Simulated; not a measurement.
This input for MoSi2-type RuB2 was spoiled on purpose:

```yaml
crystal:
  lattice:
    - [-1.3621455181, 1.3621455181, 3.4057907074]
    - [1.3621455181, -1.3621455181, 3.4057907074]
    - [1.3621455181, 1.3621455181, -3.4057907074]
  atoms:
    - { symbol: Ru, position: [0.0, 0.0, 0.0] }
    - { symbol: B, position: [0.3236448641, 0.3236448641, 0.0] }
    - { symbol: B, position: [0.6763551359, 0.6763551359, 0.0] }
basis:
  ecutwfc: "20 eV"
  ecutrho_ratio: 4
kpoints:
  mp_grid: { grid: [16, 16, 16] }
hamiltonian:
  xc: pbesol
scf:
  occupations: { method: gaussian, width: 0.05 }
  max_iter: 75
output:
  forces: true
  stress: true
```

Launched as:
```sh
dft run input.yaml --threads 4 --pin off --max-ram 4096MiB --backend cpu --events-out ev --progress --plain --runs-dir out
```

Q: What is wrong with it?

A: A cutoff far too low. Against the sound input: basis.ecutwfc: 420 → "20 eV" (the cap on iterations is only a precaution).

What the program printed:

```
Error: inconsistent input (basis.ecutwfc, kpoints): the smallest per-k basis holds n_pw = 2 plane waves (k-point 294, counted from 0 among those solved) but the deck needs at least 12 band(s) per channel, and no run solves more bands than the smallest per-k basis has plane waves; raise basis.ecutwfc until the smallest per-k basis, which caps the automatic band count, holds at least 12 plane waves
```

The input was refused before any iteration. Run time: 0.17 s on 4 threads of Arm Neoverse N1 (shared host), peak memory 0.079 GiB. The run before the change (PBEsol, 420 eV, 16×16×16 mesh) gave:

| run | P (GPa) | gap on the mesh (eV) | cell moment (μB) | largest force component (eV/Å) |
| --- | --- | --- | --- | --- |
| sound | 0.0 | metal | – | 0.001 |

The start was a prototype's sites filled with these elements. The Crystallography Open Database lists the compound in space group Pmmn, so this is a trial structure.
